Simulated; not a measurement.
# Si4HO8 (hydrogen molecule in silica): the cost of one run

Computed with an electronic-structure code (DFT HSE06, scalar-relativistic, plane waves, PAW, unless a step's input says otherwise).

### Step 1. The structure to begin with

The structure is tetragonal, space group P-42m (No. 111). The conventional cell has a = 7.400 Å, b = 7.400 Å, c = 7.400 Å, α = 90.00°, β = 90.00°, γ = 90.00°. Around Si (site symmetry -42m) lie 4 O at 1.60 Å. Around Si (site symmetry 222) lie 4 O at 1.60 Å. Si (site symmetry m) is surrounded by 4 O at 1.60 Å. O (site symmetry m) is surrounded by 2 Si at 1.60 Å. O (site symmetry 1) is surrounded by 2 Si at 1.60 Å. Around H (site symmetry 2mm) lie 1 H at 0.91 Å.

Structure file:

```cif
data_structure
_symmetry_space_group_name_H-M 'P 1'
_symmetry_Int_Tables_number 1
_cell_length_a 7.4000
_cell_length_b 7.4000
_cell_length_c 7.4000
_cell_angle_alpha 90.000
_cell_angle_beta 90.000
_cell_angle_gamma 90.000
_cell_volume 405.22
loop_
_atom_site_label
_atom_site_type_symbol
_atom_site_fract_x
_atom_site_fract_y
_atom_site_fract_z
_atom_site_occupancy
Si1 Si 0.00000 0.00000 0.00000 1
Si2 Si 0.00000 0.50000 0.50000 1
Si3 Si 0.50000 0.50000 0.00000 1
Si4 Si 0.50000 0.00000 0.50000 1
Si5 Si 0.75000 0.25000 0.75000 1
Si6 Si 0.25000 0.25000 0.25000 1
Si7 Si 0.25000 0.75000 0.75000 1
Si8 Si 0.75000 0.75000 0.25000 1
O1 O 0.12500 0.12500 0.12500 1
O2 O 0.87500 0.37500 0.62500 1
O3 O 0.37500 0.62500 0.87500 1
O4 O 0.62500 0.87500 0.37500 1
O5 O 0.37500 0.87500 0.62500 1
O6 O 0.87500 0.62500 0.37500 1
O7 O 0.62500 0.37500 0.87500 1
O8 O 0.12500 0.62500 0.62500 1
O9 O 0.87500 0.87500 0.12500 1
O10 O 0.37500 0.12500 0.37500 1
O11 O 0.37500 0.37500 0.12500 1
O12 O 0.87500 0.12500 0.87500 1
O13 O 0.62500 0.12500 0.62500 1
O14 O 0.12500 0.87500 0.87500 1
O15 O 0.12500 0.37500 0.37500 1
O16 O 0.62500 0.62500 0.12500 1
H1 H 0.43851 0.50000 0.50000 1
H2 H 0.56149 0.50000 0.50000 1
```

### Step 2. Single point: Si8H2O16 defect cell, no spin

input.yaml reads:

```yaml
crystal:
  lattice:
    - [7.4, 0.0, 0.0]
    - [0.0, 7.4, 0.0]
    - [0.0, 0.0, 7.4]
  atoms:
    - { symbol: Si, position: [0.0, 0.0, 0.0] }
    - { symbol: Si, position: [0.0, 0.5, 0.5] }
    - { symbol: Si, position: [0.5, 0.5, 0.0] }
    - { symbol: Si, position: [0.5, 0.0, 0.5] }
    - { symbol: Si, position: [0.75, 0.25, 0.75] }
    - { symbol: Si, position: [0.25, 0.25, 0.25] }
    - { symbol: Si, position: [0.25, 0.75, 0.75] }
    - { symbol: Si, position: [0.75, 0.75, 0.25] }
    - { symbol: O, position: [0.125, 0.125, 0.125] }
    - { symbol: O, position: [0.875, 0.375, 0.625] }
    - { symbol: O, position: [0.375, 0.625, 0.875] }
    - { symbol: O, position: [0.625, 0.875, 0.375] }
    - { symbol: O, position: [0.375, 0.875, 0.625] }
    - { symbol: O, position: [0.875, 0.625, 0.375] }
    - { symbol: O, position: [0.625, 0.375, 0.875] }
    - { symbol: O, position: [0.125, 0.625, 0.625] }
    - { symbol: O, position: [0.875, 0.875, 0.125] }
    - { symbol: O, position: [0.375, 0.125, 0.375] }
    - { symbol: O, position: [0.375, 0.375, 0.125] }
    - { symbol: O, position: [0.875, 0.125, 0.875] }
    - { symbol: O, position: [0.625, 0.125, 0.625] }
    - { symbol: O, position: [0.125, 0.875, 0.875] }
    - { symbol: O, position: [0.125, 0.375, 0.375] }
    - { symbol: O, position: [0.625, 0.625, 0.125] }
    - { symbol: H, position: [0.43851351, 0.5, 0.5] }
    - { symbol: H, position: [0.56148649, 0.5, 0.5] }
scf:
  occupations: { method: gaussian, width: 0.02 }
output:
  stress: false
  eigenvalues: true
kpoints:
  mp_grid: { grid: [2, 2, 2] }
hamiltonian:
  xc: hse06
```

On the command line:

```bash
dft run input.yaml --threads 8 --pin off --max-ram 32768MiB --backend cpu --events-out ev --progress --plain --runs-dir out
```

What time and memory should one allow on 8 threads of Intel Xeon Platinum 8259CL at 2.50GHz (Skylake/Cascade Lake), shared host?

About 33 s, with a peak of 5.3 GiB.
